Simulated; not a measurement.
# CaIn2P2: from the start to rest

Wanted: the geometry at rest of CaIn2P2 (a borrowed structure type, volume estimated), relaxing cell and atoms at 5 GPa, and its electronic structure there.

Method: DFT, PBE, no spin polarisation, plane waves, PAW.

## 1. The system as given

The structure is hexagonal, space group P6_3/mmc (No. 194). The conventional cell has a = 4.064 Å, b = 4.064 Å, c = 17.365 Å, α = 90.00°, β = 90.00°, γ = 120.00°. In (site symmetry 3m) has 3 P at 2.63 Å and 1 In at 2.71 Å as nearest neighbours. Around P (site symmetry 3m) lie 3 In at 2.63 Å and 3 Ca at 2.96 Å. Ca (site symmetry -3m) has 6 P at 2.96 Å as nearest neighbours.

Its coordinates follow in the input file.

The first density is read from a saved solution for the starting cell.

## 2. The walk to rest

Input file input.yaml:

```yaml
crystal:
  lattice:
    - [4.063642, 0.0, 0.0]
    - [-2.031821, 3.519221, 0.0]
    - [0.0, 0.0, 17.364669]
  atoms:
    - { symbol: In, position: [0.33333, 0.66667, 0.17198] }
    - { symbol: In, position: [0.66667, 0.33333, 0.67198] }
    - { symbol: In, position: [0.33333, 0.66667, 0.32802] }
    - { symbol: In, position: [0.66667, 0.33333, 0.82802] }
    - { symbol: P, position: [0.33333, 0.66667, 0.60362] }
    - { symbol: P, position: [0.66667, 0.33333, 0.10362] }
    - { symbol: P, position: [0.33333, 0.66667, 0.89638] }
    - { symbol: P, position: [0.66667, 0.33333, 0.39638] }
    - { symbol: Ca, position: [0.0, 0.0, 0.0] }
    - { symbol: Ca, position: [0.0, 0.0, 0.5] }
  symmetry: { tolerance: 0.0003 }
kpoints:
  mp_grid: { grid: [6, 6, 2], shift: [0, 0, 0] }
magnetization:
  spin_polarized: false
scf:
  occupations: { method: fermi_dirac, width: 0.0254 }
  lower_state_search: "off"
hamiltonian:
  pseudopotentials: { kind: paw }
  xc: pbe
basis:
  ecutwfc: 420
  fft_grid_basis: typed
relax:
  max_steps: 80
  cell: { p_target: 5.0 }
output:
  forces: true
  stress: true
  eigenvalues: true
  bader: true
  populations: true
  elf: true
  write_potential: true
  volumetric_format: npy
  dos:
    e_range: [-12, 8]
    de: 0.05
    projected: { site_lists: { Ca: [Ca], In: [In], P: [P] } }
checkpoint:
  read: saved_state
```

Run with:

```console
$ dft run input.yaml --threads 2 --pin off --max-ram 3584MiB --backend cpu --events-out ev --progress --plain --runs-dir out
```

Log:

```text
Warning: the atoms were moved onto the symmetric positions of the space group found under crystal.symmetry.tolerance 3.0e-4 (fractional; no operation is sought that the atoms, as they stand in a round, miss by more than twice it, and no atom is moved by as much as it), and the run uses the moved positions. Before a round's move an operation carried an atom to 4.06e-5 Å from where it should land, the largest such distance. Atom 0 (counting from 0) moved farthest, by 2.35e-5 Å; the longest move in fractions of the cell, of whichever atom, is 0.01 of the tolerance, in 1 round. To run the atoms as typed, lower crystal.symmetry.tolerance until the operations that they miss are no longer found, or set crystal.symmetry.detect: false (a key that needs symmetry detection or time reversal refuses this as the deck is read). The positions used, in the order of the run's atom list: position: [0.3333333333333333, 0.6666666666666666, 0.17198]; position: [0.6666666666666666, 0.3333333333333333, 0.67198]; position: [0.3333333333333333, 0.6666666666666666, 0.32802]; position: [0.6666666666666666, 0.3333333333333333, 0.82802]; position: [0.3333333333333333, 0.6666666666666666, 0.60362]; position: [0.6666666666666666, 0.3333333333333333, 0.10362]; position: [0.3333333333333333, 0.6666666666666666, 0.89638]; position: [0.6666666666666666, 0.3333333333333333, 0.39638]; position: [0.0, 0.0, 0.0]; position: [0.0, 0.0, 0.5]; The lattice was moved too: crystal.lattice misses the space group found at crystal.symmetry.tolerance 3.0e-4 in a digit that the deck types, which is why this is a warning: making the lattice exact moves one of its numbers by a whole unit of that number's last typed decimal, or more. The operation that it misses by the most changes a squared length by the fraction 1.87e-6. The run uses the lattice that is a stretch of the typed one, with no rotation, onto the one that keeps every operation to a double's rounding (on a very oblique basis the stretch itself rounds by more); the deck's lattice vector that moved farthest moved by 2.19e-6 Å. To run the lattice as typed, set crystal.symmetry.tolerance under 1.86e-6, the least fraction by which an operation that the lattice misses changes a squared length (the same key also sets how far an atom may lie from its image, so lowering it can lose operations that the atoms keep only within it), or set crystal.symmetry.detect: false, as for the atoms. crystal.lattice made exact, in Å and degrees: [[4.0636441916883745, 0.0, 0.0], [-2.0318220958441873, 3.5192191019432135, 0.0], [0.0, 0.0, 17.364669]]. Pasted over the deck's crystal.lattice, beside positions in fractional coordinates, it runs the same cell (given as lengths and angles, that cell in the form's own orientation, a rigid turn of the misfit's size from the one run here, for which a checkpoint.post_process_only pass over this run's state can be refused: where this run relaxes nothing, give such a pass this deck's own crystal.lattice, as typed; behind a relaxation, as crystal.lattice, the state's own cell, identity.cell in its checkpoint.json), and a matrix so pasted ends this notice, except on a very skew basis of the lattice, where the rounding of the pasted numbers themselves can read as a misfit: the cell is then moved again, and that move is told again. The lattice as run is in this notice's lattice.as_run_ang field (Run.prep()["deck_notices"] in Python, the deck_notice line of an events file, deck_notices of dft run --dry-run=json, or deck_notices in record.json in the deck's checkpoint.write directory).
Warning: checkpoint.read: basis.xc_grid differs: saved 1, current 2 (points along each axis for each point of the dense box; where the key is left out runs that use forces, runs that use the stress, dielectric runs by a finite field, finite-displacement phonons, runs of phonons.displacement_patterns under a GGA or a meta-GGA, phonons by method: dfpt, dielectric runs by the response, runs on support functions, runs on PAW files under a meta-GGA or a hybrid on one, runs at kind: all_electron or under a hybrid on a GGA, runs under a text's formulas of a gradient, and runs on PAW files that evaluate rPW86 or Becke's exchange or LYP's correlation can take a finer level, which can go by the root key accuracy; a number is taken as typed: the saved number, typed, holds this deck to the state's level, where the deck is accepted there); the SCF iterates at this deck's level from the saved density; a trajectory continued from that state goes on on another energy surface; basis.xc_grid: 1, typed and accepted, keeps it on the saved one
Warning: RAYON_NUM_THREADS=2 ignored (pool sized by the plan → 2); use --threads N
Engine: dft, aarch64-unknown-linux-gnu
Pseudopotentials: kind: paw
Pseudopotential: In, paw, valence charge 13, recommended cutoff 420 eV (normal), In.paw
Pseudopotential: P, paw, valence charge 5, recommended cutoff 420 eV (normal), P.paw
Pseudopotential: Ca, paw, valence charge 10, recommended cutoff 420 eV (normal), Ca.paw
Functional definition: PBE
  parameter kappa = 0.804
  parameter beta = 0.06672455060314922
  exchange = pbe_x(kappa = kappa, mu = beta*pi^2/3)
  correlation = pbe_c(beta = beta)
Crystal: 10 atoms, lattice volume = 248.330 Å³
Basis set: ecut = 420 eV, 4835 PW (Γ), exchange–correlation on 60×60×240 points (8 copies of the dense FFT grid, shifted against one another)
Bands: 56, of which v1, the nominal top of the filled ones, is band 46 counted from 1 (45 counted from 0)
Symmetry: 24 space group operations
Space group: P63/mmc (ITA 194), of the structure as read, at distance tolerance 1.9e-3 Å
k-points: 14 of 72
Non-local potential: In, projectors of the file, l = 0: 2, l = 1: 2, l = 2: 2, l = 3: 2
Non-local potential: P, projectors of the file, l = 0: 2, l = 1: 2, l = 2: 2
Non-local potential: Ca, projectors of the file, l = 0: 3, l = 1: 2, l = 2: 2
PAW form: soft (Blöchl's): semilocal exchange-correlation on the pseudo side does not see the compensation charge
PAW one-centre angular grid: In, 590 points (default); XC on 64 Gauss nodes
PAW one-centre angular grid: P, 110 points (default); XC on 64 Gauss nodes
PAW one-centre angular grid: Ca, 110 points (default); XC on 64 Gauss nodes
Initial density: read from a saved state, or passed on in memory by an earlier SCF of this step, an earlier step, the calling program or the single point that the run made first
Initial wavefunctions: pseudopotential atomic-orbital guess
Functional: x = pbe(κ = 0.804, μ = 0.2195149727645171), c = pbe(β = 0.06672455060314922)
iter 1 solved again at ethr=4.23e-6 eV; its pass at ethr=3.10e-3 eV (dr2=3.89e-3 eV) is discarded
SCF iter   1: F=—  HF=-29053.890482 eV  |F-HF|=—  |Δ(HF+E_count)|=         —  Δρ=4.50e-4  dr2=9.18e-4  ethr=4.23e-6  ⟨swp⟩=3.5  Hψ=6203  notcnv=0
preconditioner: auto → Resta (q_TF=auto, 2.312 Å⁻¹)  ε∞=3.8  [insulator: Δε(μ)=0.532 eV  Ē_g=12.377 eV  σ=0.025 eV  W_gap=1.00  n_scr=66 (ndim 8)  ℏωp=20.5 eV  f_vac=0.006  D(μ)=0.00/eV (n_scr^D=0)  ε∞_Penn≈3.8]
SCF iter   2: F=—  HF=-29053.890408 eV  |F-HF|=—  |Δ(HF+E_count)|=   7.42e-5  Δρ=2.32e-4  dr2=2.19e-4  ethr=9.98e-7  ⟨swp⟩=2.4  Hψ=990  notcnv=0
SCF iter   3: F=—  HF=-29053.890419 eV  |F-HF|=—  |Δ(HF+E_count)|=   1.17e-5  Δρ=4.84e-5  dr2=7.95e-6  ethr=2.38e-7  ⟨swp⟩=2.0  Hψ=1038  notcnv=0
SCF iter   4: F=—  HF=-29053.890461 eV  |F-HF|=—  |Δ(HF+E_count)|=   4.16e-5  Δρ=1.34e-5  dr2=1.09e-6  ethr=8.64e-9  ⟨swp⟩=2.9  Hψ=1553  notcnv=0
iter 5 did not close the SCF: its close was put off for the readings that it lacked (scf_convergence_deferred on its scf_iter line)
SCF iter   5: F=-29053.890461 eV  HF=-29053.890461 eV  |F-HF|=4.85e-9  |Δ(HF+E_count)|=   3.63e-7  Δρ=4.44e-6  dr2=9.89e-8  ethr=1.18e-9  ⟨swp⟩=2.3  Hψ=1083  notcnv=0
SCF iter   6: F=-29053.890461 eV  HF=-29053.890461 eV  |F-HF|=1.08e-9  |Δ(HF+E_count)|=   4.09e-8  Δρ=1.65e-6  dr2=1.21e-8  ethr=1.07e-10  ⟨swp⟩=10.3  Hψ=5763  notcnv=0
SCF 1 converged in 6 iterations: F = -29053.890461 eV  dr2 = 1.21e-8
relax step   1: F+E_penalty+E_count = -29053.89046134 eV  Δ(F+E_penalty+E_count) = +0.000e0 eV  max|allowed force component| = 5.525e-1 eV/Å  Δτ_max = 0.0000 Å  P = +1.087 GPa  Ω = 248.330 Å³  (6 SCF iters, dr2 threshold 1.00e-7 eV, accepted)
Crystal: 10 atoms, lattice volume = 224.054 Å³
Basis set: ecut = 420 eV, 4437 PW (Γ), exchange–correlation on 60×60×240 points (8 copies of the dense FFT grid, shifted against one another)
Initial density: handed on by an earlier stage of this run
Initial wavefunctions: those handed on with the density
iter 1 solved again at ethr=1.33e-3 eV; its pass at ethr=3.10e-3 eV (dr2=1.22e0 eV) is discarded
SCF iter   1: F=—  HF=-29053.387484 eV  |F-HF|=—  |Δ(HF+E_count)|=         —  Δρ=9.22e-3  dr2=1.22e0  ethr=1.33e-3  ⟨swp⟩=1.4  Hψ=4659  notcnv=0
preconditioner: auto → Resta (q_TF=auto, 2.352 Å⁻¹)  ε∞=3.7  [insulator: Δε(μ)=0.643 eV  Ē_g=14.102 eV  σ=0.025 eV  W_gap=1.00  n_scr=54 (ndim 8)  ℏωp=23.3 eV  f_vac=0.004  D(μ)=0.00/eV (n_scr^D=0)  ε∞_Penn≈3.7]
SCF iter   2: F=—  HF=-29053.182885 eV  |F-HF|=—  |Δ(HF+E_count)|=   2.05e-1  Δρ=3.61e-3  dr2=3.55e-2  ethr=1.33e-3  ⟨swp⟩=4.9  Hψ=1337  notcnv=0  defer=7
SCF iter   3: F=—  HF=-29053.176849 eV  |F-HF|=—  |Δ(HF+E_count)|=   6.04e-3  Δρ=1.75e-3  dr2=6.14e-3  ethr=3.86e-5  ⟨swp⟩=3.8  Hψ=1217  notcnv=0  defer=20
SCF iter   4: F=—  HF=-29053.176399 eV  |F-HF|=—  |Δ(HF+E_count)|=   4.50e-4  Δρ=2.17e-4  dr2=1.35e-4  ethr=6.67e-6  ⟨swp⟩=2.3  Hψ=1174  notcnv=0  defer=20
SCF iter   5: F=—  HF=-29053.176507 eV  |F-HF|=—  |Δ(HF+E_count)|=   1.08e-4  Δρ=6.23e-5  dr2=1.11e-5  ethr=1.47e-7  ⟨swp⟩=2.6  Hψ=1391  notcnv=0  defer=20
SCF iter   6: F=-29053.176514 eV  HF=-29053.176514 eV  |F-HF|=8.79e-8  |Δ(HF+E_count)|=   6.86e-6  Δρ=1.36e-5  dr2=4.89e-7  ethr=1.09e-9  ⟨swp⟩=18.4  Hψ=7072  notcnv=0
the search or the solves at the SCF's close seem to have found levels that the self-consistency loop had missed (the run counts 2). By its estimate they hold under 1e-12 electrons; where the run keeps them, the occupations were computed again with them
SCF 2 converged in 6 iterations: F = -29053.176514 eV  dr2 = 4.89e-7
  Residual-converged pass: ⟨swp⟩=1.1  Hψ=841  notcnv=0  max |occ|·‖R‖ = 7.0e-9 eV (tolerance 1.0e-8 eV)  dr2=4.89e-7  dr2_onsite=1.28e-7  max |Δocc| = 4.0e-15
relax step   2: F+E_penalty+E_count = -29053.17651398 eV  Δ(F+E_penalty+E_count) = +7.139e-1 eV  max|allowed force component| = 6.959e-1 eV/Å  Δτ_max = 0.1149 Å  P = +8.575 GPa  Ω = 224.054 Å³  energy of the carried Pulay correction = +4.762e-3 eV  (6 SCF iters, dr2 threshold 1.00e-6 eV, accepted)
Crystal: 10 atoms, lattice volume = 234.487 Å³
Basis set: ecut = 420 eV, 4653 PW (Γ), exchange–correlation on 60×60×240 points (8 copies of the dense FFT grid, shifted against one another)
iter 1 solved again at ethr=3.31e-4 eV; its pass at ethr=3.10e-3 eV (dr2=3.04e-1 eV) is discarded
SCF iter   1: F=—  HF=-29053.757148 eV  |F-HF|=—  |Δ(HF+E_count)|=         —  Δρ=4.95e-3  dr2=3.07e-1  ethr=3.31e-4  ⟨swp⟩=2.3  Hψ=4359  notcnv=0
preconditioner: auto → Resta (q_TF=auto, 2.334 Å⁻¹)  ε∞=3.6  [insulator: Δε(μ)=0.641 eV  Ē_g=14.215 eV  σ=0.025 eV  W_gap=1.00  n_scr=54 (ndim 8)  ℏωp=22.7 eV  f_vac=0.003  D(μ)=0.00/eV (n_scr^D=0)  ε∞_Penn≈3.6]
SCF iter   2: F=—  HF=-29053.705325 eV  |F-HF|=—  |Δ(HF+E_count)|=   5.18e-2  Δρ=1.94e-3  dr2=9.23e-3  ethr=3.31e-4  ⟨swp⟩=4.0  Hψ=1247  notcnv=0
SCF iter   3: F=—  HF=-29053.703824 eV  |F-HF|=—  |Δ(HF+E_count)|=   1.50e-3  Δρ=9.58e-4  dr2=1.98e-3  ethr=1.00e-5  ⟨swp⟩=2.8  Hψ=1113  notcnv=0
SCF iter   4: F=—  HF=-29053.703725 eV  |F-HF|=—  |Δ(HF+E_count)|=   9.88e-5  Δρ=1.02e-4  dr2=3.05e-5  ethr=2.15e-6  ⟨swp⟩=2.0  Hψ=1024  notcnv=0
SCF iter   5: F=—  HF=-29053.703771 eV  |F-HF|=—  |Δ(HF+E_count)|=   4.61e-5  Δρ=3.08e-5  dr2=2.27e-6  ethr=3.31e-8  ⟨swp⟩=2.0  Hψ=1400  notcnv=0
SCF iter   6: F=-29053.703772 eV  HF=-29053.703772 eV  |F-HF|=1.27e-7  |Δ(HF+E_count)|=   1.18e-6  Δρ=7.26e-6  dr2=1.40e-7  ethr=1.09e-9  ⟨swp⟩=15.4  Hψ=6280  notcnv=0
SCF 3 converged in 6 iterations: F = -29053.703772 eV  dr2 = 1.40e-7
```

(Part 1 of 2 ends here.)

The run behind this (10 atoms in its input) took 73 s (wall time) on 2 threads of Arm Neoverse V1, with a peak memory of 0.65 GiB. The host was shared, and the program was a development build.
